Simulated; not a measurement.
## H-CC-F chair monolayer in a perpendicular field

What dipole does a perpendicular field induce in the H-CC-F chair monolayer, and does the gap follow? A positive field points along +c.

Calculated with an electronic-structure code; plane-wave DFT, PBE-D3(BJ), built-in PAW, in the first sound run; inputs show where later runs differ.

## (1) Starting point

The cell holds 4 atoms: 1 F, 2 C and 1 H. Its edges and angles: a = 2.508 Å, b = 2.508 Å, c = 36.807 Å, α = 90.0°, β = 90.0°, γ = 120.0°. Vacuum lies along c.

## (2) Relaxation

The starting cell is a guess, so the in-plane lattice and the atoms are relaxed first, with the slab cut off from its images along the normal.

File input.yaml:

```yaml
crystal:
  lattice:
    - [2.508, 0.0, 0.0]
    - [-1.254, 2.1719917127, 0.0]
    - [0.0, 0.0, 36.8066666657]
  atoms:
    - { symbol: F, position: [0.6666666667, 0.3333333333, 0.4605143996] }
    - { symbol: C, position: [0.6666666667, 0.3333333333, 0.4966491578] }
    - { symbol: C, position: [0.3333333333, 0.6666666667, 0.5104147799] }
    - { symbol: H, position: [0.3333333333, 0.6666666667, 0.5394856004] }
  periodic: [true, true, false]
kpoints:
  mp_grid: { grid: [18, 18, 1] }
hamiltonian:
  xc: pbe
  dispersion: d3bj
scf:
  occupations: { method: fermi_dirac, width: 0.05 }
  convergence: { dr2_threshold: 1.0e-09 }
relax:
  f_tol: 0.004
  max_steps: 90
  cell: {}
output:
  write_potential: true
  write_density: true
  volumetric_format: npy
```

Run with:

```bash
$ dft run input.yaml --threads 2 --pin off --max-ram 3072MiB --backend cpu --events-out ev --progress --plain --runs-dir out
```

Numbers of over 12 decimals in the logs are rounded to 6 here.

What it wrote:

```text
Warning: relax.cell: scf.convergence.dr2_threshold = 1e-9 eV is looser than the 2.40121918001e-10 eV advised for a relaxation that steers and ends on the stress (1e-10 eV for each atom of the cell: 4, times the square of relax.cell.stress_2d_tol = 0.05 N/m over 12.9 Å (the atoms' height at the walk's start and 5 Å past either face), 3.874e-2 GPa, over a crystal's default 0.05). What an SCF threshold leaves in a stress goes as its square root, and in the free energy as the threshold itself, and one threshold admits the most on a small cell: [figures from the program's tests cut] Set scf.convergence.dr2_threshold to 2.40121918001e-10 eV or tighter. [rest of the remark cut]
Engine: dft, aarch64-unknown-linux-gnu
Pseudopotentials: kind: paw
Pseudopotential: F, paw, valence charge 7, recommended cutoff 420 eV (normal), F.paw
Pseudopotential: C, paw, valence charge 4, recommended cutoff 420 eV (normal), C.paw
Pseudopotential: H, paw, valence charge 1, recommended cutoff 420 eV (normal), H.paw
Functional definition: PBE
  parameter kappa = 0.804
  parameter beta = 0.066725
  exchange = pbe_x(kappa = kappa, mu = beta*pi^2/3)
  correlation = pbe_c(beta = beta)
Crystal: 4 atoms, lattice volume = 200.499 Å³
Basis set: ecut = 420 eV, 3945 PW (Γ), exchange–correlation on 36×36×500 points (8 copies of the dense FFT grid, shifted against one another)
Bands: 12, of which v1, the nominal top of the filled ones, is band 8 counted from 1 (7 counted from 0)
Symmetry: 6 space group operations
Space group: P3m1 (ITA 156), of the structure as read, at distance tolerance 5.9e-5 Å
k-points: 37 of 324 (time reversal used)
Non-local potential: F, projectors of the file, l = 0: 2, l = 1: 2, l = 2: 1
Non-local potential: C, projectors of the file, l = 0: 2, l = 1: 2, l = 2: 1
Non-local potential: H, projectors of the file, l = 0: 2, l = 1: 1
PAW form: soft (Blöchl's): semilocal exchange-correlation on the pseudo side does not see the compensation charge
PAW one-centre angular grid: F, 110 points (default); XC on 64 Gauss nodes
PAW one-centre angular grid: C, 110 points (default); XC on 64 Gauss nodes
PAW one-centre angular grid: H, 110 points (default); XC on 64 Gauss nodes
Initial density: superposition of atomic densities (neutral atoms: chi_scale 0, normalization atom), corrected by the library's trained network
Initial wavefunctions: pseudopotential atomic-orbital guess
Functional: x = pbe(κ = 0.804, μ = 0.219515), c = pbe(β = 0.066725)
SCF iter   1: F=—  HF=-1325.378386 eV  |F-HF|=—  |Δ(HF+E_count)|=         —  Δρ=3.68e-3  dr2=9.49e-2  ethr=1.77e-3  ⟨swp⟩=11.4  Hψ=4396  notcnv=0
preconditioner: auto → Resta (q_TF=auto, 1.790 Å⁻¹)  ε∞=1.4  [insulator: Δε(μ)=2.853 eV  Ē_g=16.975 eV  σ=0.050 eV  W_gap=1.00  n_scr=20 (ndim 8)  ℏωp=10.5 eV  f_vac=0.839  D(μ)=0.00/eV (n_scr^D=0)  ε∞_Penn≈1.4  vacuum switching on, ρ_ref=2.1e-2 e/Å³]
SCF iter   2: F=—  HF=-1325.368687 eV  |F-HF|=—  |Δ(HF+E_count)|=   9.70e-3  Δρ=4.60e-3  dr2=5.50e-2  ethr=5.93e-4  ⟨swp⟩=4.4  Hψ=1394  notcnv=0
SCF iter   3: F=—  HF=-1325.358585 eV  |F-HF|=—  |Δ(HF+E_count)|=   1.01e-2  Δρ=1.44e-3  dr2=2.70e-3  ethr=3.44e-4  ⟨swp⟩=3.7  Hψ=951  notcnv=0
SCF iter   4: F=—  HF=-1325.359161 eV  |F-HF|=—  |Δ(HF+E_count)|=   5.76e-4  Δρ=2.51e-4  dr2=9.28e-5  ethr=1.69e-5  ⟨swp⟩=4.2  Hψ=1157  notcnv=0
SCF iter   5: F=—  HF=-1325.359255 eV  |F-HF|=—  |Δ(HF+E_count)|=   9.31e-5  Δρ=7.71e-5  dr2=6.58e-6  ethr=5.80e-7  ⟨swp⟩=2.9  Hψ=1055  notcnv=0
SCF iter   6: F=—  HF=-1325.359261 eV  |F-HF|=—  |Δ(HF+E_count)|=   6.12e-6  Δρ=2.23e-5  dr2=9.65e-7  ethr=4.11e-8  ⟨swp⟩=3.0  Hψ=903  notcnv=0
SCF iter   7: F=—  HF=-1325.359212 eV  |F-HF|=—  |Δ(HF+E_count)|=   4.86e-5  Δρ=6.16e-6  dr2=6.00e-8  ethr=6.03e-9  ⟨swp⟩=2.6  Hψ=843  notcnv=0
SCF iter   8: F=—  HF=-1325.359212 eV  |F-HF|=—  |Δ(HF+E_count)|=   2.60e-8  Δρ=2.05e-6  dr2=4.33e-9  ethr=3.75e-10  ⟨swp⟩=2.7  Hψ=840  notcnv=0
SCF iter   9: F=-1325.359212 eV  HF=-1325.359212 eV  |F-HF|=1.65e-9  |Δ(HF+E_count)|=   2.21e-8  Δρ=6.06e-7  dr2=2.86e-10  ethr=6.25e-12  ⟨swp⟩=10.5  Hψ=3122  notcnv=0
SCF 1 converged in 9 iterations: F = -1325.359212 eV  dr2 = 2.86e-10
  greatest PAW one-centre occupation: 0.935 electrons in one spin orbital (limit 2), on the F atom at site 0 (counted from 0), in its partial waves of l = 0
relax step   1: F+E_penalty+E_count = -1325.35921214 eV  Δ(F+E_penalty+E_count) = +0.000e0 eV  max|allowed force component| = 1.995e0 eV/Å  Δτ_max = 0.0000 Å  P = +6.696 N/m  Ω = 200.499 Å³  fix = [c, alpha, beta]  reactions: c +0.000 N/m  (9 SCF iters, accepted)
Crystal: 4 atoms, lattice volume = 206.841 Å³
Basis set: ecut = 420 eV, 4113 PW (Γ), exchange–correlation on 36×36×500 points (8 copies of the dense FFT grid, shifted against one another)
Initial density: handed on by an earlier stage of this run
Initial wavefunctions: those handed on with the density
iter 1 solved again at ethr=1.90e-4 eV; its pass at ethr=3.10e-3 eV (dr2=3.04e-2 eV) is discarded
SCF iter   1: F=—  HF=-1325.453103 eV  |F-HF|=—  |Δ(HF+E_count)|=         —  Δρ=3.31e-3  dr2=3.22e-2  ethr=1.90e-4  ⟨swp⟩=2.1  Hψ=4440  notcnv=0
preconditioner: auto → Resta (q_TF=auto, 1.781 Å⁻¹)  ε∞=1.4  [insulator: Δε(μ)=2.310 eV  Ē_g=15.882 eV  σ=0.050 eV  W_gap=1.00  n_scr=20 (ndim 8)  ℏωp=10.3 eV  f_vac=0.845  D(μ)=0.00/eV (n_scr^D=0)  ε∞_Penn≈1.4  vacuum switching on, ρ_ref=1.8e-2 e/Å³]
SCF iter   2: F=—  HF=-1325.443890 eV  |F-HF|=—  |Δ(HF+E_count)|=   9.21e-3  Δρ=1.75e-3  dr2=4.86e-3  ethr=1.90e-4  ⟨swp⟩=2.9  Hψ=916  notcnv=0
SCF iter   3: F=—  HF=-1325.443336 eV  |F-HF|=—  |Δ(HF+E_count)|=   5.54e-4  Δρ=8.36e-4  dr2=1.76e-3  ethr=3.03e-5  ⟨swp⟩=3.4  Hψ=1070  notcnv=0
SCF iter   4: F=—  HF=-1325.443025 eV  |F-HF|=—  |Δ(HF+E_count)|=   3.11e-4  Δρ=2.87e-4  dr2=9.18e-5  ethr=1.10e-5  ⟨swp⟩=2.8  Hψ=824  notcnv=0
SCF iter   5: F=—  HF=-1325.443094 eV  |F-HF|=—  |Δ(HF+E_count)|=   6.91e-5  Δρ=7.51e-5  dr2=4.78e-6  ethr=5.74e-7  ⟨swp⟩=2.6  Hψ=853  notcnv=0
SCF iter   6: F=—  HF=-1325.443098 eV  |F-HF|=—  |Δ(HF+E_count)|=   3.84e-6  Δρ=1.64e-5  dr2=2.00e-7  ethr=2.99e-8  ⟨swp⟩=3.0  Hψ=937  notcnv=0
SCF iter   7: F=—  HF=-1325.443053 eV  |F-HF|=—  |Δ(HF+E_count)|=   4.47e-5  Δρ=4.57e-6  dr2=2.86e-8  ethr=1.25e-9  ⟨swp⟩=2.5  Hψ=817  notcnv=0
SCF iter   8: F=—  HF=-1325.443053 eV  |F-HF|=—  |Δ(HF+E_count)|=   1.10e-8  Δρ=1.45e-6  dr2=2.31e-9  ethr=1.79e-10  ⟨swp⟩=2.8  Hψ=865  notcnv=0
SCF iter   9: F=-1325.443053 eV  HF=-1325.443053 eV  |F-HF|=1.21e-10  |Δ(HF+E_count)|=   1.16e-9  Δρ=2.65e-7  dr2=5.15e-11  ethr=6.25e-12  ⟨swp⟩=9.9  Hψ=2954  notcnv=0
[...]
relax step   4: F+E_penalty+E_count = -1325.45699061 eV  Δ(F+E_penalty+E_count) = -2.270e-4 eV  max|allowed force component| = 1.056e-2 eV/Å  Δτ_max = 0.0039 Å  P = -0.084 N/m  Ω = 209.459 Å³  energy of the carried Pulay correction = -7.997e-3 eV  fix = [c, alpha, beta]  reactions: c -0.000 N/m  (7 SCF iters, accepted)
[...]
relax step   5: F+E_penalty+E_count = -1325.45709665 eV  Δ(F+E_penalty+E_count) = -1.060e-4 eV  max|allowed force component| = 3.413e-3 eV/Å  Δτ_max = 0.0003 Å  P = -0.012 N/m  Ω = 209.351 Å³  energy of the carried Pulay correction = -7.903e-3 eV  fix = [c, alpha, beta]  reactions: c -0.000 N/m  (6 SCF iters, accepted)
[...]
relax step   6: F+E_penalty+E_count = -1325.46749760 eV  Δ(F+E_penalty+E_count) = -1.040e-2 eV  max|allowed force component| = 3.270e-3 eV/Å  Δτ_max = 0.0000 Å  P = +0.354 N/m  Ω = 209.351 Å³  fix = [c, alpha, beta]  reactions: c +0.000 N/m  stress off target by 3.54e-1 N/m on what of the cell is left free  SCF on the basis re-selected at this cell (its energy is not comparable with the rows above)  (7 SCF iters)
[...]
relax step   7: F+E_penalty+E_count = -1325.46723864 eV  Δ(F+E_penalty+E_count) = +2.590e-4 eV  max|allowed force component| = 1.472e-2 eV/Å  Δτ_max = 0.0003 Å  P = +0.043 N/m  Ω = 209.822 Å³  energy of the carried Pulay correction = -4.141e-4 eV  fix = [c, alpha, beta]  reactions: c +0.000 N/m  (7 SCF iters, accepted)
[...]
relax step   8: F+E_penalty+E_count = -1325.46718902 eV  Δ(F+E_penalty+E_count) = +4.962e-5 eV  max|allowed force component| = 2.808e-4 eV/Å  Δτ_max = 0.0002 Å  P = +0.001 N/m  Ω = 209.883 Å³  energy of the carried Pulay correction = -4.681e-4 eV  fix = [c, alpha, beta]  reactions: c +0.000 N/m  (5 SCF iters, accepted)
iter 1 solved again at ethr=3.77e-7 eV; its pass at ethr=3.10e-3 eV (dr2=6.03e-5 eV) is discarded
SCF iter   1: F=—  HF=-1325.467532 eV  |F-HF|=—  |Δ(HF+E_count)|=         —  Δρ=2.05e-5  dr2=6.00e-8  ethr=3.77e-7  ⟨swp⟩=5.0  Hψ=5916  notcnv=0
eigensolver tolerance schedule: the retry pair's looser diagonalisation over-reported the residual by 1004.89 of it (diagonalisation noise at 0.14 of the residual, at the tolerance the schedule requests for it); recorded, not acted on — ethr = c·dr2/N_el stays at c = 1.0e-1
preconditioner: auto → Resta (q_TF=auto, 1.777 Å⁻¹)  ε∞=1.4  [insulator: Δε(μ)=2.598 eV  Ē_g=15.724 eV  σ=0.050 eV  W_gap=1.00  n_scr=20 (ndim 8)  ℏωp=10.3 eV  f_vac=0.843  D(μ)=0.00/eV (n_scr^D=0)  ε∞_Penn≈1.4  vacuum switching on, ρ_ref=1.8e-2 e/Å³]
SCF iter   2: F=—  HF=-1325.467623 eV  |F-HF|=—  |Δ(HF+E_count)|=   9.12e-5  Δρ=9.83e-6  dr2=1.46e-8  ethr=3.75e-10  ⟨swp⟩=3.8  Hψ=1091  notcnv=0
SCF iter   3: F=—  HF=-1325.467686 eV  |F-HF|=—  |Δ(HF+E_count)|=   6.31e-5  Δρ=3.06e-6  dr2=1.07e-8  ethr=9.13e-11  ⟨swp⟩=3.4  Hψ=1028  notcnv=0
iter 4 met the thresholds in force, and the SCF goes on: an eigenvalue changes by 25.86 meV, over its tolerance of 1.20 meV (output.eigenvalues, Limitations)
SCF iter   4: F=-1325.467696 eV  HF=-1325.467694 eV  |F-HF|=1.94e-6  |Δ(HF+E_count)|=   7.70e-6  Δρ=8.29e-7  dr2=7.49e-10  ethr=6.25e-12  ⟨swp⟩=14.9  Hψ=4388  notcnv=0
iter 5 met the thresholds in force, and the SCF goes on: an eigenvalue changes by 5.65 meV, over its tolerance of 1.01 meV (output.eigenvalues, Limitations)
SCF iter   5: F=-1325.467696 eV  HF=-1325.467696 eV  |F-HF|=1.87e-7  |Δ(HF+E_count)|=   1.75e-6  Δρ=1.61e-7  dr2=1.48e-11  ethr=4.68e-12  ⟨swp⟩=11.4  Hψ=3609  notcnv=0
Mixer restart at iter 5: flushing history
SCF iter   6: F=-1325.467696 eV  HF=-1325.467696 eV  |F-HF|=2.11e-11  |Δ(HF+E_count)|=   1.87e-7  Δρ=1.32e-7  dr2=2.72e-11  ethr=1.00e-12  ⟨swp⟩=9.3  Hψ=3226  notcnv=0
SCF 9 converged in 6 iterations: F = -1325.467696 eV  dr2 = 2.72e-11
relax step   9: F+E_penalty+E_count = -1325.46769587 eV  Δ(F+E_penalty+E_count) = -5.069e-4 eV  max|allowed force component| = 3.884e-4 eV/Å  Δτ_max = 0.0000 Å  P = +0.008 N/m  Ω = 209.883 Å³  fix = [c, alpha, beta]  reactions: c +0.000 N/m  stress off target by 8.10e-3 N/m on what of the cell is left free  SCF on the basis re-selected at this cell (its energy is not comparable with the rows above)  (6 SCF iters)
basis re-selected at this cell: Δ(F+E_penalty+E_count) = -5.069e-4 eV, ΔP = +0.007 N/m vs the last step (what re-selecting the basis moved, of the pressure what is left beyond the Pulay correction that the steps carried, after the strain that the cell walked since its last selection, with what the two solves' SCF thresholds leave and, on support functions, any second-order correction that the steps lacked; it is no m [...]
WARN: The output density's exchange-correlation potential varies sharply where the density is thin. Do not read a vacuum level from v_tot or v_xc, or from such a field of the output density. On a cell that repeats whose density bears no net charge and no dipole along the vacuum's axis use v_es (v_loc + v_h of the components); under efield.dipole_correction with no amplitude use v_es + v_field, which holds any externa [...]
SCF converged after 6 iterations
an eigenvalue changed by more than its tolerance at an iteration that met the thresholds in force, so the SCF went on 2 times, its first undamped step at iteration 5: the last check found none over its tolerance
Free energy (F): -1325.467696 eV
Harris-Foulkes:  -1325.467696 eV  (|F-HF|=2.11e-11)
Internal energy: -1325.467696 eV  (E = F + TS)
E sigma→0 (E₀):  -1325.467696 eV
Fermi energy:    -4.677514 eV
--- Per-component energies (eV) ---
  E_band       = -234.770888
  E_kinetic    = 401.546468
  E_local      = -33368.236301  (includes V_loc(G=0)·N_el)
  E_nonlocal   = 128.219932
  E_hartree    = 16458.060415
  E_xc         = -184.645146
  E_vxc        = -232.724812  (∫ρ·V_xc dr)
  E_paw        = -399.220470  (= ΣΔE_a)
  E_vpaw       = -79.697760  (= ΣTr[D̂ρ^β])
  E_aug_tail   = 0.000673  (compensation charges beyond the density's cutoff)
  E_ewald      = 15639.085417
  E_disp       = -0.278683  (pairwise vdW)
  E_smearing   = -0.000000  (= −TS)
  E_closure    = 0.000000  (closes the sum)
  Σ components = -1325.467696   (vs F -1325.467696, Δ=0.00e0)
--- Forces (eV/Å), atoms counted from 1 ---
  atom   1  F     -0.00000000    -0.00000000     0.00009289
  atom   2  C      0.00000000     0.00000000    -0.00038656
  atom   3  C      0.00000000    -0.00000000     0.00018802
  atom   4  H      0.00000000     0.00000000     0.00011284
  max |Σ_I F_I| component: 7.19e-6 eV/Å
--- 2D stress c σ (N/m, compression-positive) ---
        0.008099       0.000000      -0.000000
       -0.000000       0.008099       0.000000
       -0.000000       0.000000       0.000000
  P = ½ c Tr σ = 0.0081 N/m
--- Band table (eV; the first three rows and the last of 37) ---
  k-point 0: bands = [... 4 lower, -9.0785, -9.0785, -5.9889, -5.9889, -3.3879 (-3.3879°), -2.2563, -1.6867, -0.8612]
  k-point 1: bands = [... 4 lower, -9.2366, -9.1404, -6.2356, -6.0803, -3.2952 (-3.2951°), -2.1618, -1.5901, -0.7587]
  k-point 2: bands = [... 4 lower, -9.6688, -9.3195, -6.8321, -6.3124, -3.0286 (-3.0286°), -1.8799, -1.3060, -0.4669]
  k-point 36: bands = [... 4 lower, -12.0733, -11.9265, -9.3376, -8.4513, 2.0933, 2.4692, 4.0587, 6.1416]
  ° read free of the cell's end (the report's vacuum.weakly_bound_levels)
--- Relaxed structure (7 steps of the walk, 7 accepted, 2 SCFs on fresh bases) ---
  F+E_penalty+E_count = -1325.46769587 eV   max|allowed force component| = 3.884e-4 eV/Å   (the final SCF, on the basis selected at the relaxed cell)
  cell:  # Å, volume = 209.8832 Å³
    - [2.566022, 0.0, 0]
    - [-1.283011, 2.222240, 0]
    - [0, 0, 36.8066666657]
  atoms:
    - { symbol: F, position: [0.666667, 0.333333, 0.459811] }
    - { symbol: C, position: [0.666667, 0.333333, 0.497133] }
    - { symbol: C, position: [0.333333, 0.666667, 0.510056] }
    - { symbol: H, position: [0.333333, 0.666667, 0.540065] }
```

Wall time 47 s (2 threads of Arm Neoverse V1, shared host); peak memory 0.46 GiB.

Step by step:

| step | energy less that of the first step (eV) | largest force component (eV/Å) | volume (Å³) |
| --- | --- | --- | --- |
| 1 | 0.0000 | 1.9950 | 200.50 |
| 2 | -0.0838 | 0.9019 | 206.84 |
| 3 | -0.0976 | 0.1720 | 209.04 |
| 4 | -0.0978 | 0.0106 | 209.46 |
| 5 | -0.0979 | 0.0034 | 209.35 |
| 6* | -0.1083 | 0.0033 | 209.35 |
| 7 | -0.1080 | 0.0147 | 209.82 |
| 8 | -0.1080 | 0.0003 | 209.88 |
| 9* | -0.1085 | 0.0004 | 209.88 |

Relaxation steps marked * repeat the geometry before them on a plane-wave basis chosen anew for their cell, so energy and pressure can jump there.

The run keeps the 6 symmetry operations that it works with, so distortions that break them were not tested.

| cell as run | before | after | change |
| --- | --- | --- | --- |
| a (Å) | 2.508 | 2.566 | +2.3 % |
| b (Å) | 2.508 | 2.566 | +2.3 % |

The atoms that moved most (Å, along periodic axes as changes of fractional coordinates times the final cell, across vacuum about the mean position):

| atom | dx | dy | dz | length |
| --- | --- | --- | --- | --- |
| F1 | 0.000 | 0.000 | -0.026 | 0.026 |
| H4 | 0.000 | 0.000 | 0.021 | 0.021 |
| C2 | 0.000 | 0.000 | 0.018 | 0.018 |
| C3 | 0.000 | 0.000 | -0.013 | 0.013 |

Final coordinates:

```xyz
4
Lattice="2.5660 0.0000 0.0000 -1.2830 2.2222 0.0000 0.0000 0.0000 36.8067" Properties=species:S:1:pos:R:3
F     1.2830    0.7407   16.9241
C     1.2830    0.7407   18.2978
C     0.0000    1.4815   18.7735
H     0.0000    1.4815   19.8780
```

This step gave:

```
gap on the k-mesh : 2.601 eV
```

The lattice constant a goes from 2.508 to 2.566 Å.

[end of part 1 of 4]

[Logs are printed without paths, hosts, clocks, repeated set-up lines and the standing remarks that a program may print on its own settings, such as how far it seeks lower states.]

[Hosts, paths, dates, database ids (printed as entryN), source tags and the programs' standing remarks are cut or masked in the printed files.]

[Maps of the electrostatic potential energy from the program leave out the sawtooth potential of an applied field or a dipole correction, so their vacuum need not be flat; planar profiles and work functions include it.]
